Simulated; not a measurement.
# armchair graphene nanoribbon (N = 8, H edges): bands by functional and under strain

Wanted: the relaxed geometry and the bands of the armchair graphene nanoribbon (N = 8, H edges).

Program: an electronic-structure code. Level of theory: DFT PBE, plane waves, PAW; relaxation of a wire's period, in the first sound run; inputs show where later runs differ. Results are calculated unless marked as measured.

### 1. The structure

The cell holds 20 atoms: 16 C and 4 H. Its edges and angles: a = 17.462 Å, b = 7.000 Å, c = 4.260 Å, α = 90.0°, β = 90.0°, γ = 90.0°. Vacuum lies along a and b. The structure's axis is c.

### 2. The relaxed wire

Band widths follow the bond lengths, so the wire is relaxed first. The atoms and the third cell vector are free; the box across stays fixed as vacuum. A Fermi-Dirac smearing is set since the result may be a metal. The pressure printed is a third of the stress's trace over the whole box, vacuum included; only the stress along the axis is relaxed.

input.yaml reads:

```yaml
crystal:
  lattice:
    - [17.462, 0.0, 0.0]
    - [0.0, 7.0, 0.0]
    - [0.0, 0.0, 4.26]
  atoms:
    - { symbol: C, position: [0.253501728, 0.5, 0.0] }
    - { symbol: C, position: [0.394351124, 0.5, 0.0] }
    - { symbol: C, position: [0.53520052, 0.5, 0.0] }
    - { symbol: C, position: [0.676049915, 0.5, 0.0] }
    - { symbol: C, position: [0.253501728, 0.5, 0.333333333] }
    - { symbol: C, position: [0.394351124, 0.5, 0.333333333] }
    - { symbol: C, position: [0.53520052, 0.5, 0.333333333] }
    - { symbol: C, position: [0.676049915, 0.5, 0.333333333] }
    - { symbol: H, position: [0.799541111, 0.5, 0.374413146] }
    - { symbol: H, position: [0.200435231, 0.5, 0.458920188] }
    - { symbol: C, position: [0.323926426, 0.5, 0.5] }
    - { symbol: C, position: [0.464775822, 0.5, 0.5] }
    - { symbol: C, position: [0.605625218, 0.5, 0.5] }
    - { symbol: C, position: [0.746474613, 0.5, 0.5] }
    - { symbol: C, position: [0.323926426, 0.5, 0.833333333] }
    - { symbol: C, position: [0.464775822, 0.5, 0.833333333] }
    - { symbol: C, position: [0.605625218, 0.5, 0.833333333] }
    - { symbol: C, position: [0.746474613, 0.5, 0.833333333] }
    - { symbol: H, position: [0.200435231, 0.5, 0.874413146] }
    - { symbol: H, position: [0.799541111, 0.5, 0.958920188] }
kpoints:
  mp_grid: { grid: [1, 1, 19] }
scf:
  occupations: { method: fermi_dirac, width: 0.05 }
hamiltonian:
  xc: pbe
relax:
  cell: { fix: [a, b, alpha, beta, gamma] }
  max_steps: 60
```

Launch:

```
> dft run input.yaml --threads 8 --pin off --max-ram 16384MiB --backend cpu --events-out ev --progress --plain --runs-dir out
```

Numbers of over 12 decimals in the logs are rounded to 6 here.

Output:

```text
Engine: dft, aarch64-unknown-linux-gnu
Pseudopotentials: kind: paw
Pseudopotential: C, paw, valence charge 4, recommended cutoff 420 eV (normal), C.paw
Pseudopotential: H, paw, valence charge 1, recommended cutoff 420 eV (normal), H.paw
Functional definition: PBE
  parameter kappa = 0.804
  parameter beta = 0.066725
  exchange = pbe_x(kappa = kappa, mu = beta*pi^2/3)
  correlation = pbe_c(beta = beta)
Crystal: 20 atoms, lattice volume = 520.717 Å³
Basis set: ecut = 420 eV, 10167 PW (Γ), exchange–correlation on 240×96×60 points (8 copies of the dense FFT grid, shifted against one another)
Bands: 54, of which v1, the nominal top of the filled ones, is band 34 counted from 1 (33 counted from 0)
Symmetry: 8 space group operations
Space group: Pmma (ITA 51), of the structure as read, at distance tolerance 8.0e-5 Å
k-points: 10 of 19
Non-local potential: C, projectors of the file, l = 0: 2, l = 1: 2, l = 2: 1
Non-local potential: H, projectors of the file, l = 0: 2, l = 1: 1
PAW form: soft (Blöchl's): semilocal exchange-correlation on the pseudo side does not see the compensation charge
PAW one-centre angular grid: C, 110 points (default); XC on 64 Gauss nodes
PAW one-centre angular grid: H, 110 points (default); XC on 64 Gauss nodes
Initial density: superposition of atomic densities (neutral atoms: chi_scale 0, normalization atom), corrected by the library's trained network
Initial wavefunctions: pseudopotential atomic-orbital guess
Functional: x = pbe(κ = 0.804, μ = 0.219515), c = pbe(β = 0.066725)
SCF iter   1: F=—  HF=-4078.057753 eV  |F-HF|=—  |Δ(HF+E_count)|=         —  Δρ=2.43e-3  dr2=1.16e-1  ethr=1.77e-3  ⟨swp⟩=9.8  Hψ=3200  notcnv=0  defer=84
preconditioner: auto → Resta (q_TF=auto, 1.943 Å⁻¹)  ε∞=1.9  [insulator: Δε(μ)=0.228 eV  Ē_g=14.173 eV  σ=0.050 eV  W_gap=0.81  n_scr=72 (ndim 8)  ℏωp=13.4 eV  f_vac=0.622  D(μ)=0.36/eV (n_scr^D=0)  ε∞_Penn≈1.9  vacuum switching on, ρ_ref=1.5e-2 e/Å³]
SCF iter   2: F=—  HF=-4078.039917 eV  |F-HF|=—  |Δ(HF+E_count)|=   1.78e-2  Δρ=2.02e-3  dr2=4.48e-2  ethr=1.71e-4  ⟨swp⟩=2.5  Hψ=885  notcnv=0  defer=121
SCF iter   3: F=—  HF=-4078.032850 eV  |F-HF|=—  |Δ(HF+E_count)|=   7.07e-3  Δρ=9.25e-4  dr2=5.66e-3  ethr=6.59e-5  ⟨swp⟩=2.0  Hψ=697  notcnv=0  defer=121
SCF iter   4: F=—  HF=-4078.033126 eV  |F-HF|=—  |Δ(HF+E_count)|=   2.76e-4  Δρ=3.13e-4  dr2=5.97e-4  ethr=8.32e-6  ⟨swp⟩=2.2  Hψ=731  notcnv=0  defer=121
SCF iter   5: F=—  HF=-4078.033550 eV  |F-HF|=—  |Δ(HF+E_count)|=   4.24e-4  Δρ=9.27e-5  dr2=3.65e-5  ethr=8.77e-7  ⟨swp⟩=2.0  Hψ=774  notcnv=0  defer=121
SCF iter   6: F=—  HF=-4078.033675 eV  |F-HF|=—  |Δ(HF+E_count)|=   1.24e-4  Δρ=2.83e-5  dr2=3.37e-6  ethr=5.37e-8  ⟨swp⟩=2.3  Hψ=885  notcnv=0  defer=121
SCF iter   7: F=—  HF=-4078.033676 eV  |F-HF|=—  |Δ(HF+E_count)|=   1.31e-6  Δρ=6.04e-6  dr2=1.86e-7  ethr=4.96e-9  ⟨swp⟩=2.3  Hψ=717  notcnv=0  defer=121
SCF iter   8: F=-4078.033676 eV  HF=-4078.033676 eV  |F-HF|=4.24e-8  |Δ(HF+E_count)|=   7.64e-8  Δρ=2.48e-6  dr2=2.65e-8  ethr=1.47e-10  ⟨swp⟩=5.0  Hψ=1769  notcnv=0
SCF 1 converged in 8 iterations: F = -4078.033676 eV  dr2 = 2.65e-8
  greatest PAW one-centre occupation: 0.674 electrons in one spin orbital (limit 2), on the C atom at site 16 (counted from 0), in its partial waves of l = 0
relax step   1: F+E_penalty+E_count = -4078.03367619 eV  Δ(F+E_penalty+E_count) = +0.000e0 eV  max|allowed force component| = 2.438e0 eV/Å  Δτ_max = 0.0000 Å  P = +0.529 GPa  Ω = 520.717 Å³  fix = [a, b, alpha, beta, gamma]  reactions: a +0.604, b +0.105 GPa  (8 SCF iters, dr2 threshold 1.00e-7 eV, accepted)
Crystal: 20 atoms, lattice volume = 524.489 Å³
Basis set: ecut = 420 eV, 10275 PW (Γ), exchange–correlation on 240×96×60 points (8 copies of the dense FFT grid, shifted against one another)
Initial density: handed on by an earlier stage of this run
Initial wavefunctions: those handed on with the density
iter 1 solved again at ethr=1.18e-4 eV; its pass at ethr=3.10e-3 eV (dr2=8.06e-2 eV) is discarded
SCF iter   1: F=—  HF=-4078.251648 eV  |F-HF|=—  |Δ(HF+E_count)|=         —  Δρ=4.59e-3  dr2=8.42e-2  ethr=1.18e-4  ⟨swp⟩=5.5  Hψ=2316  notcnv=0
preconditioner: auto → Resta (q_TF=auto, 1.941 Å⁻¹)  ε∞=1.9  [insulator: Δε(μ)=0.232 eV  Ē_g=13.878 eV  σ=0.050 eV  W_gap=0.82  n_scr=72 (ndim 8)  ℏωp=13.4 eV  f_vac=0.627  D(μ)=0.35/eV (n_scr^D=0)  ε∞_Penn≈1.9  vacuum switching on, ρ_ref=1.4e-2 e/Å³]
SCF iter   2: F=—  HF=-4078.232690 eV  |F-HF|=—  |Δ(HF+E_count)|=   1.90e-2  Δρ=1.94e-3  dr2=1.49e-2  ethr=1.18e-4  ⟨swp⟩=2.7  Hψ=978  notcnv=0
SCF iter   3: F=—  HF=-4078.231468 eV  |F-HF|=—  |Δ(HF+E_count)|=   1.22e-3  Δρ=9.06e-4  dr2=5.06e-3  ethr=2.19e-5  ⟨swp⟩=2.2  Hψ=847  notcnv=0  defer=1
SCF iter   4: F=—  HF=-4078.230918 eV  |F-HF|=—  |Δ(HF+E_count)|=   5.50e-4  Δρ=3.07e-4  dr2=4.21e-4  ethr=7.44e-6  ⟨swp⟩=2.1  Hψ=704  notcnv=0  defer=1
SCF iter   5: F=—  HF=-4078.231030 eV  |F-HF|=—  |Δ(HF+E_count)|=   1.12e-4  Δρ=9.65e-5  dr2=3.03e-5  ethr=6.20e-7  ⟨swp⟩=2.0  Hψ=738  notcnv=0  defer=1
SCF iter   6: F=-4078.231039 eV  HF=-4078.231039 eV  |F-HF|=6.34e-7  |Δ(HF+E_count)|=   8.67e-6  Δρ=2.08e-5  dr2=1.70e-6  ethr=2.94e-9  ⟨swp⟩=3.6  Hψ=2085  notcnv=0
SCF 2 converged in 6 iterations: F = -4078.231039 eV  dr2 = 1.70e-6
  greatest PAW one-centre occupation: 0.676 electrons in one spin orbital (limit 2), on the C atom at site 13 (counted from 0), in its partial waves of l = 0
relax step   2: F+E_penalty+E_count = -4078.23103933 eV  Δ(F+E_penalty+E_count) = -1.974e-1 eV  max|allowed force component| = 7.440e-1 eV/Å  Δτ_max = 0.0467 Å  P = +0.154 GPa  Ω = 524.489 Å³  energy of the carried Pulay correction = -3.865e-3 eV  fix = [a, b, alpha, beta, gamma]  reactions: a +0.378, b +0.096 GPa  (6 SCF iters, dr2 threshold 2.00e-6 eV, accepted)
Crystal: 20 atoms, lattice volume = 525.018 Å³
Basis set: ecut = 420 eV, 10295 PW (Γ), exchange–correlation on 240×96×60 points (8 copies of the dense FFT grid, shifted against one another)
iter 1 solved again at ethr=1.57e-5 eV; its pass at ethr=3.10e-3 eV (dr2=1.07e-2 eV) is discarded
SCF iter   1: F=—  HF=-4078.249903 eV  |F-HF|=—  |Δ(HF+E_count)|=         —  Δρ=1.70e-3  dr2=1.10e-2  ethr=1.57e-5  ⟨swp⟩=2.7  Hψ=2114  notcnv=0  defer=1
preconditioner: auto → Resta (q_TF=auto, 1.941 Å⁻¹)  ε∞=1.9  [insulator: Δε(μ)=0.262 eV  Ē_g=13.880 eV  σ=0.050 eV  W_gap=0.86  n_scr=72 (ndim 8)  ℏωp=13.4 eV  f_vac=0.625  D(μ)=0.27/eV (n_scr^D=0)  ε∞_Penn≈1.9  vacuum switching on, ρ_ref=1.4e-2 e/Å³]
SCF iter   2: F=—  HF=-4078.247369 eV  |F-HF|=—  |Δ(HF+E_count)|=   2.53e-3  Δρ=7.33e-4  dr2=2.30e-3  ethr=1.57e-5  ⟨swp⟩=2.0  Hψ=778  notcnv=0
[...]
SCF 3 converged in 6 iterations: F = -4078.247078 eV  dr2 = 1.75e-7
  greatest PAW one-centre occupation: 0.678 electrons in one spin orbital (limit 2), on the C atom at site 17 (counted from 0), in its partial waves of l = 0
relax step   3: F+E_penalty+E_count = -4078.24707816 eV  Δ(F+E_penalty+E_count) = -1.604e-2 eV  max|allowed force component| = 4.577e-2 eV/Å  Δτ_max = 0.0152 Å  P = +0.065 GPa  Ω = 525.018 Å³  energy of the carried Pulay correction = -4.406e-3 eV  fix = [a, b, alpha, beta, gamma]  reactions: a +0.000, b +0.094 GPa  (6 SCF iters, dr2 threshold 2.00e-6 eV, accepted)
[...]
relax step   4: F+E_penalty+E_count = -4078.24715905 eV  Δ(F+E_penalty+E_count) = -8.089e-5 eV  max|allowed force component| = 1.429e-2 eV/Å  Δτ_max = 0.0018 Å  P = +0.028 GPa  Ω = 525.133 Å³  energy of the carried Pulay correction = -4.522e-3 eV  fix = [a, b, alpha, beta, gamma]  reactions: a -0.004, b +0.094 GPa  (5 SCF iters, dr2 threshold 1.31e-7 eV, accepted)
[...]
relax step   5: F+E_penalty+E_count = -4078.24718986 eV  Δ(F+E_penalty+E_count) = -3.081e-5 eV  max|allowed force component| = 1.093e-2 eV/Å  Δτ_max = 0.0016 Å  P = +0.039 GPa  Ω = 525.104 Å³  energy of the carried Pulay correction = -4.493e-3 eV  fix = [a, b, alpha, beta, gamma]  reactions: a +0.016, b +0.094 GPa  (5 SCF iters, dr2 threshold 1.28e-8 eV, accepted)
[...]
relax step   6: F+E_penalty+E_count = -4078.24719171 eV  Δ(F+E_penalty+E_count) = -1.854e-6 eV  max|allowed force component| = 8.636e-4 eV/Å  Δτ_max = 0.0008 Å  P = +0.032 GPa  Ω = 525.115 Å³  energy of the carried Pulay correction = -4.505e-3 eV  fix = [a, b, alpha, beta, gamma]  reactions: a +0.003, b +0.094 GPa  (5 SCF iters, dr2 threshold 7.47e-9 eV, accepted)
Initial wavefunctions: pseudopotential atomic-orbital guess (no wavefunctions were taken with the density)
iter 1 solved again at ethr=3.88e-7 eV; its pass at ethr=3.10e-3 eV (dr2=2.64e-4 eV) is discarded
SCF iter   1: F=—  HF=-4078.250583 eV  |F-HF|=—  |Δ(HF+E_count)|=         —  Δρ=4.96e-5  dr2=9.09e-7  ethr=3.88e-7  ⟨swp⟩=12.0  Hψ=6081  notcnv=0  defer=2
preconditioner: auto → Resta (q_TF=auto, 1.941 Å⁻¹)  ε∞=1.9  [insulator: Δε(μ)=0.256 eV  Ē_g=13.888 eV  σ=0.050 eV  W_gap=0.86  n_scr=72 (ndim 8)  ℏωp=13.4 eV  f_vac=0.625  D(μ)=0.28/eV (n_scr^D=0)  ε∞_Penn≈1.9  vacuum switching on, ρ_ref=1.4e-2 e/Å³]
SCF iter   2: F=—  HF=-4078.251275 eV  |F-HF|=—  |Δ(HF+E_count)|=   6.91e-4  Δρ=2.51e-5  dr2=2.26e-7  ethr=1.34e-9  ⟨swp⟩=3.0  Hψ=1087  notcnv=0  defer=4
SCF iter   3: F=—  HF=-4078.251573 eV  |F-HF|=—  |Δ(HF+E_count)|=   2.99e-4  Δρ=3.07e-6  dr2=2.87e-8  ethr=3.33e-10  ⟨swp⟩=2.5  Hψ=808  notcnv=0  defer=4
SCF iter   4: F=—  HF=-4078.251580 eV  |F-HF|=—  |Δ(HF+E_count)|=   6.43e-6  Δρ=8.00e-7  dr2=7.68e-9  ethr=4.22e-11  ⟨swp⟩=2.2  Hψ=718  notcnv=0  defer=4
SCF iter   5: F=—  HF=-4078.251580 eV  |F-HF|=—  |Δ(HF+E_count)|=   7.44e-8  Δρ=4.77e-7  dr2=9.18e-10  ethr=1.13e-11  ⟨swp⟩=2.0  Hψ=601  notcnv=0  defer=4
SCF iter   6: F=-4078.251580 eV  HF=-4078.251580 eV  |F-HF|=6.82e-12  |Δ(HF+E_count)|=   6.62e-9  Δρ=1.18e-7  dr2=6.73e-11  ethr=1.00e-12  ⟨swp⟩=5.0  Hψ=1839  notcnv=0
SCF 7 converged in 6 iterations: F = -4078.251580 eV  dr2 = 6.73e-11
relax step   7: F+E_penalty+E_count = -4078.25157965 eV  Δ(F+E_penalty+E_count) = -4.388e-3 eV  max|allowed force component| = 7.408e-4 eV/Å  Δτ_max = 0.0000 Å  P = +0.043 GPa  Ω = 525.115 Å³  fix = [a, b, alpha, beta, gamma]  reactions: a +0.001, b +0.116 GPa  stress off target by 1.21e-2 GPa on what of the cell is left free  SCF on the basis re-selected at this cell (its energy is not comparable with the rows above)  (6 SCF iters)
basis re-selected at this cell: Δ(F+E_penalty+E_count) = -4.388e-3 eV, ΔP = +0.010 GPa vs the last step (what re-selecting the basis moved, of the pressure what is left beyond the Pulay correction that the steps carried, after the strain that the cell walked since its last selection, with what the two solves' SCF thresholds leave and, on support functions, any second-order correction that the steps lacked; it is no m [...]
SCF converged after 6 iterations
Free energy (F): -4078.251580 eV
Harris-Foulkes:  -4078.251580 eV  (|F-HF|=6.82e-12)
Internal energy: -4078.248821 eV  (E = F + TS)
E sigma→0 (E₀):  -4078.250200 eV
Entropy (-TS):   -0.002759 eV (-0.138 meV/atom)
Fermi energy:    -0.805485 eV
--- Per-component energies (eV) ---
  E_band       = -659.093139
  E_kinetic    = 1505.387352
  E_local      = -13607.470283  (includes V_loc(G=0)·N_el)
  E_nonlocal   = 443.821251
  E_hartree    = 6052.631148
  E_xc         = -802.214444
  E_vxc        = -994.607220  (∫ρ·V_xc dr)
  E_paw        = -1591.635759  (= ΣΔE_a)
  E_vpaw       = -111.481116  (= ΣTr[D̂ρ^β])
  E_aug_tail   = -0.005428  (compensation charges beyond the density's cutoff)
  E_ewald      = 3921.237342
  E_smearing   = -0.002759  (= −TS)
  E_closure    = -0.000000  (closes the sum)
  Σ components = -4078.251580   (vs F -4078.251580, Δ=0.00e0)
--- Forces (eV/Å), atoms counted from 1 ---
  atom   1  C     -0.00066835     0.00000000     0.00050286
  atom   2  C     -0.00025424    -0.00000000    -0.00067589
  atom   3  C      0.00033129    -0.00000000    -0.00065202
  atom   4  C      0.00003374    -0.00000000    -0.00058208
  atom   5  C     -0.00066835    -0.00000000    -0.00050286
  atom   6  C     -0.00025424     0.00000000     0.00067589
  atom   7  C      0.00033129     0.00000000     0.00065202
  atom   8  C      0.00003374     0.00000000     0.00058208
  atom   9  H     -0.00074079     0.00000000     0.00023834
  atom  10  H      0.00074079    -0.00000000    -0.00023834
  atom  11  C     -0.00003374    -0.00000000    -0.00058208
  atom  12  C     -0.00033129    -0.00000000    -0.00065202
  atom  13  C      0.00025424    -0.00000000    -0.00067589
  atom  14  C      0.00066835     0.00000000     0.00050286
  atom  15  C     -0.00003374     0.00000000     0.00058208
  atom  16  C     -0.00033129     0.00000000     0.00065202
  atom  17  C      0.00025424     0.00000000     0.00067589
  atom  18  C      0.00066835    -0.00000000    -0.00050286
  atom  19  H      0.00074079     0.00000000     0.00023834
  atom  20  H     -0.00074079    -0.00000000    -0.00023834
  max |Σ_I F_I| component: 7.32e-19 eV/Å
--- Stress (GPa, compression-positive) ---
        0.000873       0.000000      -0.000000
        0.000000       0.115837       0.000000
       -0.000000       0.000000       0.012113
  P = ⅓ Tr σ = 0.0429 GPa (0.429 kbar)
--- Relaxed structure (6 steps of the walk, 6 accepted, 1 SCFs on fresh bases) ---
  F+E_penalty+E_count = -4078.25157965 eV   max|allowed force component| = 7.408e-4 eV/Å   (the final SCF, on the basis selected at the relaxed cell)
  cell:  # Å, volume = 525.1155 Å³
    - [17.462, 0, 0]
    - [0, 7.0, 0]
    - [0, 0, 4.295985]
  atoms:
    - { symbol: C, position: [0.254433, 0.5, 0.00721839] }
    - { symbol: C, position: [0.393957, 0.5, -0.000120095] }
    - { symbol: C, position: [0.535233, 0.5, 0.00061523] }
    - { symbol: C, position: [0.676547, 0.5, -0.00061828] }
    - { symbol: C, position: [0.254433, 0.5, 0.326115] }
    - { symbol: C, position: [0.393957, 0.5, 0.333453] }
    - { symbol: C, position: [0.535233, 0.5, 0.332718] }
    - { symbol: C, position: [0.676547, 0.5, 0.333952] }
    - { symbol: H, position: [0.800421, 0.5, 0.387504] }
    - { symbol: H, position: [0.199556, 0.5, 0.445829] }
    - { symbol: C, position: [0.323430, 0.5, 0.499382] }
    - { symbol: C, position: [0.464743, 0.5, 0.500615] }
    - { symbol: C, position: [0.606019, 0.5, 0.499880] }
    - { symbol: C, position: [0.745543, 0.5, 0.507218] }
    - { symbol: C, position: [0.323430, 0.5, 0.833952] }
    - { symbol: C, position: [0.464743, 0.5, 0.832718] }
    - { symbol: C, position: [0.606019, 0.5, 0.833453] }
    - { symbol: C, position: [0.745543, 0.5, 0.826115] }
    - { symbol: H, position: [0.199556, 0.5, 0.887504] }
    - { symbol: H, position: [0.800421, 0.5, 0.945829] }
```

Run time: 13 s. Hardware: 8 threads of Arm Neoverse V2, shared host; peak memory 1.6 GiB; 93 s of CPU time.

The steps of the relaxation:

```
step  energy less that of the first step (eV)  largest force component (eV/Å)  pressure (GPa)  volume (Å³)
   1                                   0.0000                          2.4377            0.53       520.72
   2                                  -0.1974                          0.7440            0.15       524.49
   3                                  -0.2134                          0.0458            0.07       525.02
   4                                  -0.2135                          0.0143            0.03       525.13
   5                                  -0.2135                          0.0109            0.04       525.10
   6                                  -0.2135                          0.0009            0.03       525.12
  7*                                  -0.2179                          0.0007            0.04       525.12
```

Relaxation steps marked * repeat the geometry before them on a plane-wave basis chosen anew for their cell, so energy and pressure can jump there.

The run keeps the 8 symmetry operations that it works with, so distortions that break them were not tested.

```
cell as run  before  after  change
      c (Å)   4.260  4.296  +0.8 %
```

The atoms that moved most (Å, along periodic axes as changes of fractional coordinates times the final cell, across vacuum about the mean position):

```
atom      dx     dy      dz  length
 H10  -0.015  0.000  -0.056   0.058
 H20   0.015  0.000  -0.056   0.058
 H19  -0.015  0.000   0.056   0.058
  H9   0.015  0.000   0.056   0.058
  C1   0.016  0.000   0.031   0.035
  C5   0.016  0.000  -0.031   0.035
 C14  -0.016  0.000   0.031   0.035
 C18  -0.016  0.000  -0.031   0.035
```

Numbers from this step:

```
energy at zero smearing    : -4078.2502 eV
cell length along the wire : 4.296 Å
```

The cell's length comes to 4.296 Å with spin left out.

(Continued in part 2 of 4.)

[Logs are printed without paths, hosts, clocks, repeated set-up lines and the standing remarks that a program may print on its own settings, such as how far it seeks lower states.]

[Hosts, paths, dates, database ids (printed as entryN), source tags and the programs' standing remarks are cut or masked in the printed files.]
